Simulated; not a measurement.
**What a trial cell of TeW relaxes into**

These are results of an electronic-structure code, DFT PBE, scalar-relativistic, plane waves, PAW, not measurements. Cutoff 420 eV, Γ-centred k mesh, Gaussian smearing, no spin polarisation in the final step.

TeW was placed on the wurtzite structure type (P6_3mc, No. 186), with Te in place of Zn, W in place of O, at a guessed volume.

```
CELL_PARAMETERS angstrom
4.26489 0.00000 0.00000
-2.13244 3.69350 0.00000
0.00000 0.00000 6.83007
ATOMIC_POSITIONS crystal
Te 0.33333 0.66667 0.00000
Te 0.66667 0.33333 0.50000
W 0.33333 0.66667 0.38210
W 0.66667 0.33333 0.88210
```

Cell and atoms relax at zero pressure; the relaxation can't lower the symmetry of the start. After a coarse first stage the cell is made exact in the group found at 0.06 Å.

The zero of energy is the elements' standard structures at the same level; no fitted shifts are applied.

Task: Describe the relaxed structure.

Result: It keeps P6_3mc (No. 186), but not the shape of the type it started on. Conventional cell: a = 3.278 Å, c = 9.223 Å. Te is coordinated by 4 W at 2.66–2.74 Å and 6 Te at 3.28 Å; around W lie 4 Te at 2.66–2.74 Å and 6 W at 3.28 Å.

```
Te W
1.0
     3.27798    0.00000    0.00000
    -1.63899    2.83881    0.00000
     0.00000    0.00000    9.22292
Te W
2 2
Direct
  0.33333 0.66667 0.04257
  0.66667 0.33333 0.54257
  0.33333 0.66667 0.33953
  0.66667 0.33333 0.83953
```

Task: What are its volume, energy, density and gap?

Result: The volume per atom is 21.46 Å³, the density is 12.05 g/cm³ and the energy over the elements is 0.74 eV/atom. The gap on the 18×18×6 mesh is 0 eV (a metal).

The final run used a 18×18×6 mesh on its 4-atom cell and 0.10 eV smearing. The k mesh leaves about 4 meV/atom of noise in metals. Spin–orbit coupling is left out. A structure relaxed within its symmetry needn't be a true minimum.

Timing: 6 timed runs behind this took 3.5 s to 6.2 min of wall time each (median 17 s), on one thread of Intel Xeon 6975P-C (Granite Rapids), where recorded. For example: PBE single point, 3.9 s; PBE cell relaxation (3 runs), 25 s to 6.2 min each. Launch command of the longest: `dft run input.yaml --threads 1 --pin off --max-ram 2560MiB --backend cpu --events-out ev --progress --plain --runs-dir out`. Each time covers all that its run computed. Some hosts were shared, so the times are rough. The program was a development build.
